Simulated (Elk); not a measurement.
Structure and magnetism of virtual metals along a row

Elk 11.2.3 (with local patches), all-electron APW+lo under PBE, scalar-relativistic bands without spin–orbit coupling, R·Kmax = 7.5, k spacing 0.17 Å⁻¹, smearing 0.05 to 0.08 eV. Each row is a metal of one kind of atom with the nuclear charge Z (fractional values are virtual atoms), in bcc, fcc and hcp (c/a = 1.62) at the volume given, which was set and not relaxed, so trends mix Z with V. N(EF) comes from the interpolated density of states. Between Z = 23.5 and 28.9 each structure takes the lower of its ferromagnetic and non-magnetic solutions, and antiferromagnetic order, which Cr and Mn prefer, wasn't tried; elsewhere spin is left out. Energies are extrapolated to zero smearing and carry up to 10 meV/atom of mesh noise.

```json
{"Z": "21.55", "V (Å³/atom)": "18.21", "fcc − bcc (meV/atom)": "-110", "hcp − bcc (meV/atom)": "-168", "moment bcc (μB)": "–", "moment fcc (μB)": "–", "N(EF) bcc (states/eV)": "2.37", "sphere radius (bohr)": "2.58"}
{"Z": "26.42", "V (Å³/atom)": "11.15", "fcc − bcc (meV/atom)": "122", "hcp − bcc (meV/atom)": "187", "moment bcc (μB)": "?", "moment fcc (μB)": "?", "N(EF) bcc (states/eV)": "0.61", "sphere radius (bohr)": "2.19"}
{"Z": "27.00", "V (Å³/atom)": "10.19", "fcc − bcc (meV/atom)": "-90", "hcp − bcc (meV/atom)": "?", "moment bcc (μB)": "1.69", "moment fcc (μB)": "1.58", "N(EF) bcc (states/eV)": "1.37", "sphere radius (bohr)": "2.12"}
{"Z": "29.35", "V (Å³/atom)": "13.72", "fcc − bcc (meV/atom)": "-20", "hcp − bcc (meV/atom)": "-19", "moment bcc (μB)": "–", "moment fcc (μB)": "–", "N(EF) bcc (states/eV)": "0.29", "sphere radius (bohr)": "2.34"}
{"Z": "30.72", "V (Å³/atom)": "18.82", "fcc − bcc (meV/atom)": "-20", "hcp − bcc (meV/atom)": "-10", "moment bcc (μB)": "–", "moment fcc (μB)": "–", "N(EF) bcc (states/eV)": "0.39", "sphere radius (bohr)": "2.60"}
```

Task: Fill in "moment fcc (μB)" for the row "26.42".

Result: 2.11.

Task: What belongs in the row "27.00", column "hcp − bcc (meV/atom)"?

Result: -113.

Task: Fill in "moment bcc (μB)" for the row "26.42".

Result: 2.26.

Timing: 21 timed runs behind this took 9.5 s to 14 min of wall time each (median 22 s), on one thread of Arm Neoverse V1 or Arm Neoverse V2. Launch command: `OMP_NUM_THREADS=1 elk`. The hosts were shared with other jobs, which can slow a run.
